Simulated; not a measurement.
Theory: DFT PBE, scalar-relativistic, plane waves, PAW. Several structures of YPt2 from a search were relaxed, and the powder pattern of one of them was computed from 10° to 70° in 2θ (λ = 1.5406 Å).

Cu Kα1 powder pattern (kinematic, no thermal factors).
| 2θ (°) | relative intensity |
| --- | --- |
| 16.52 | 8 |
| 21.54 | 5 |
| 23.78 | 30 |
| 25.21 | 47 |
| 32.97 | 31 |
| 33.39 | 27 |
| 34.93 | 100 |
| 35.01 | 2 |
| 39.15 | 86 |
| 39.81 | 27 |
| 43.09 | 41 |
| 43.89 | 12 |
| 46.45 | 1 |
| 47.14 | 46 |
| 48.66 | 1 |
| 49.58 | 17 |
| 50.58 | 15 |
| 51.06 | 4 |
| 51.28 | 16 |
| 51.76 | 10 |
| 55.58 | 13 |
| 57.33 | 5 |
| 60.10 | 16 |
| 63.19 | 8 |
| 63.96 | 15 |
| 66.77 | 14 |
| 67.22 | 7 |
| 67.93 | 2 |
| 68.19 | 5 |
| 68.97 | 3 |
| 69.16 | 14 |
| 69.56 | 11 |

Question: Which structure gives it?
A.

Space group Cmmm (No. 65). a = 4.189 Å, b = 13.113 Å, c = 4.083 Å, α = 90.00°, β = 90.00°, γ = 90.00°
```csv
atom,site,symmetry,x,y,z
Y,4j,m2m,0.0000,0.1518,0.5000
Pt,4i,m2m,0.0000,0.3352,0.0000
Pt,2c,mmm,0.5000,0.0000,0.5000
Pt,2a,mmm,0.0000,0.0000,0.0000
```

B.

Space group Imma (No. 74). a = 4.196 Å, b = 7.059 Å, c = 8.245 Å, α = 90.00°, β = 90.00°, γ = 90.00°
| atom | site | symmetry | x | y | z |
| --- | --- | --- | --- | --- | --- |
| Y | 4e | mm2 | 0.5000 | 0.7500 | 0.9466 |
| Pt | 8h | m.. | 0.0000 | 0.0387 | 0.8455 |

C.

Space group Fd-3m:1 (No. 227). a = 7.695 Å, b = 7.695 Å, c = 7.695 Å, α = 90.00°, β = 90.00°, γ = 90.00°
```tsv
atom	site	symmetry	x	y	z
Y	8b	-43m	0.0000	0.0000	0.5000
Pt	16c	.-3m	0.6250	0.8750	0.3750
```

Answer: B. Its strongest line, at 2θ = 34.93°, has d = λ/(2 sin θ) = 2.567 Å and is the (1 2 1) reflection of the conventional Imma cell with a = 4.196 Å, b = 7.059 Å, c = 8.245 Å. The others have their strongest lines at 37.0° (Cmmm); 38.8° (Fd-3m). In energy it lies 96 meV/atom above the lowest of those shown.

These are computed cells and needn't be stable.

Time and hardware: 3 of the runs behind this (PBE cell relaxation; inputs of 6 atoms) took 19 to 91 s of wall time each, on one thread of Intel Xeon 6975P-C (Granite Rapids). Launch command: `dft run input.yaml --threads 1 --pin off --max-ram 2560MiB --backend cpu --events-out ev --progress --plain --runs-dir out`. The hosts were shared with other jobs. The program was a development build.
